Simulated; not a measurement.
This input for LaTiO₃ in the perovskite structure was spoiled on purpose:

```yaml
crystal:
  lattice:
    - [3.9325811314, 0.0, 0.0]
    - [0.0, 3.9325811314, 0.0]
    - [0.0, 0.0, 3.9325811314]
  atoms:
    - { symbol: La, position: [0.0, 0.0, 0.0] }
    - { symbol: Ti, position: [0.5, 0.5, 0.5], spin: 1.0 }
    - { symbol: O, position: [0.0, 0.5, 0.5] }
    - { symbol: O, position: [0.5, 0.5, 0.0] }
    - { symbol: O, position: [0.5, 0.0, 0.5] }
basis:
  ecutwfc: "50 eV"
  ecutrho_ratio: 4
kpoints:
  mp_grid: { grid: [8, 8, 8] }
hamiltonian:
  xc: r2scan
scf:
  occupations: { method: gaussian, width: 0.05 }
  max_iter: 100
output:
  forces: true
  stress: true
magnetization:
  spin_polarized: true
```

Launched as:
```sh
dft run input.yaml --threads 4 --pin off --max-ram 8192MiB --backend cpu --events-out ev --progress --plain --runs-dir out
```

What the program printed:

```
Warning: basis.ecutwfc = 50 eV is below the records' recommended 500 eV, and the density's cutoff is lower with it unless basis.ecutrho_ratio is high enough to keep the records' density cutoff: compare with a run at a higher cutoff
Warning: basis.ecutrho_ratio = 4 (ecutrho = 200 eV) is below the records' recommended 2000 eV
```

```
SCF iter   1: F=—  HF=-10108.631060 eV  |F-HF|=—  |Δ(HF+E_count)|=         —  Δρ=4.54e-1 (↑4.54e-1 ↓4.24e-1)  dr2=4.14e2  dr2_τ=6.52e0  dr2_m=4.62e-1  M=0.132 μB ∫|m|=0.139 μB
Mixer restart at iter 1: flushing history
SCF iter   2: F=—  HF=-10002.773801 eV  |F-HF|=—  |Δ(HF+E_count)|=    1.06e2  Δρ=3.55e-1 (↑3.55e-1 ↓3.34e-1)  dr2=2.59e2  dr2_τ=1.06e0  dr2_m=2.04e-1  M=0.153 μB ∫|m|=0.153 μB  κ⁻¹=1.0e0(r=1)
SCF iter   3: F=—  HF=-9845.448543 eV  |F-HF|=—  |Δ(HF+E_count)|=    1.57e2  Δρ=6.78e-2 (↑5.72e-2 ↓6.78e-2)  dr2=1.19e1  dr2_τ=1.33e-2  dr2_m=2.75e-2  M=0.005 μB ∫|m|=0.010 μB  κ⁻¹=1.8e-2(r=2)
SCF iter   4: F=—  HF=-9841.559794 eV  |F-HF|=—  |Δ(HF+E_count)|=    3.89e0  Δρ=3.78e-2 (↑3.07e-2 ↓3.78e-2)  dr2=2.88e0  dr2_τ=5.78e-3  dr2_m=3.87e-2  M=-0.020 μB ∫|m|=0.029 μB  κ⁻¹=1.2e-3(r=3)
SCF iter   5: F=—  HF=-9845.380051 eV  |F-HF|=—  |Δ(HF+E_count)|=    3.82e0  Δρ=2.00e-2 (↑1.99e-2 ↓2.00e-2)  dr2=6.71e-1  dr2_τ=2.90e-3  dr2_m=2.81e-4  M=-0.008 μB ∫|m|=0.013 μB  κ⁻¹=5.7e-4(r=4)
SCF iter   6: F=—  HF=-9844.686827 eV  |F-HF|=—  |Δ(HF+E_count)|=   6.93e-1  Δρ=7.10e-3 (↑7.10e-3 ↓4.84e-3)  dr2=3.59e-2  dr2_τ=2.09e-4  dr2_m=9.36e-3  M=-0.005 μB ∫|m|=0.008 μB  κ⁻¹=3.8e-5(r=5)
SCF iter   7: F=—  HF=-9845.061274 eV  |F-HF|=—  |Δ(HF+E_count)|=         —  Δρ=4.34e-3 (↑4.34e-3 ↓2.87e-3)  dr2=1.59e-2  dr2_τ=7.67e-5  dr2_m=2.81e-3  M=-0.004 μB ∫|m|=0.006 μB
...
SCF iter  13: F=—  HF=-9845.219374 eV  |F-HF|=—  |Δ(HF+E_count)|=   2.74e-6  Δρ=3.67e-5 (↑3.51e-5 ↓3.67e-5)  dr2=1.25e-6  dr2_τ=1.20e-8  dr2_m=7.97e-8  M= 0.000 μB ∫|m|=0.000 μB  κ⁻¹=1.3e-5(r=6)
SCF iter  14: F=—  HF=-9845.219376 eV  |F-HF|=—  |Δ(HF+E_count)|=   2.18e-6  Δρ=1.18e-5 (↑1.11e-5 ↓1.18e-5)  dr2=2.91e-7  dr2_τ=1.58e-9  dr2_m=6.54e-9  M= 0.000 μB ∫|m|=0.000 μB  κ⁻¹=3.2e-6(r=7)
SCF iter  15: F=—  HF=-9845.219376 eV  |F-HF|=—  |Δ(HF+E_count)|=   4.49e-7  Δρ=3.78e-6 (↑3.78e-6 ↓3.47e-6)  dr2=3.21e-8  dr2_τ=1.24e-10  dr2_m=3.12e-10  M= 0.000 μB ∫|m|=0.000 μB  κ⁻¹=5.6e-8(r=8)
SCF iter  16: F=-9845.219376 eV  HF=-9845.219376 eV  |F-HF|=4.76e-9  |Δ(HF+E_count)|=   3.72e-8  Δρ=5.64e-7 (↑5.34e-7 ↓5.64e-7)  dr2=7.52e-10  dr2_τ=3.82e-12  dr2_m=7.48e-12  M=0.000 μB ∫|m|=0.000 μB
```

```
SCF 1 converged in 16 iterations: F = -9845.219376 eV  dr2 = 7.52e-10
SCF converged after 16 iterations
Magnetization: 0.0000 μB (20.5000 up, 20.5000 down)
Absolute magnetization: 0.0000 μB (∫|ρ↑−ρ↓|, with the PAW one-centre terms)
Per-site moments (μB) at R_I (Å): [(0.00000, 1.14706), (0.00000, 0.81109), (0.00000, 0.81109), (0.00000, 0.81109), (0.00000, 0.81109)]
Free energy (F): -9845.219376 eV
E sigma→0 (E₀):  -9845.218932 eV
Entropy (-TS):   -0.000889 eV (-0.178 meV/atom)
Fermi energy:    23.942479 eV
--- Forces (eV/Å), atoms counted from 1 ---
  atom   1  La     0.00000000     0.00000000     0.00000000
  atom   2  Ti     0.00000000     0.00000000     0.00000000
  atom   3  O      0.00000000     0.00000000     0.00000000
  atom   4  O      0.00000000     0.00000000     0.00000000
  atom   5  O      0.00000000     0.00000000     0.00000000
--- Stress (GPa, compression-positive) ---
    -1185.044572       0.000000       0.000000
        0.000000   -1185.044572       0.000000
        0.000000       0.000000   -1185.044572
  P = ⅓ Tr σ = -1185.0446 GPa (-11850.446 kbar)
```

Task: What is wrong with it?

Result: A cutoff far too low. Against the sound input: basis.ecutwfc: 500 → "50 eV" (the cap on iterations is only a precaution).

The run converged all the same; its pressure of -1185 GPa shows the fault against the sound run's. Its energy lies 127838 meV/atom from the sound one. Cost: 1.5 s on 4 threads of Arm Neoverse V1, on a shared host, peak memory 0.32 GiB. The run before the change (r²SCAN, 500 eV, 8×8×8 mesh) gave:

| run | P (GPa) | gap on the mesh (eV) | cell moment (μB) | largest force component (eV/Å) |
| --- | --- | --- | --- | --- |
| sound | 0.0 | metal | 0.00 | 0.000 |
| spoiled | -1185.0 | metal | 0.00 | 0.000 |

The two runs also differ in their start: the sound one had the moments 0.00, 0.05, 0.00, 0.00, 0.00 μB typed, and went on from the state of an earlier run.

The start was a prototype's sites filled with these elements; the Crystallography Open Database holds the compound in this structure. The ideal cubic cell shuts out tilts of the octahedra, which such structures often take.

Of that run: The starting moments died out; a magnetic state reached from other starts isn't excluded. No antiparallel order was tried, and in such compounds it can hold moments and open a gap where a parallel start collapses.
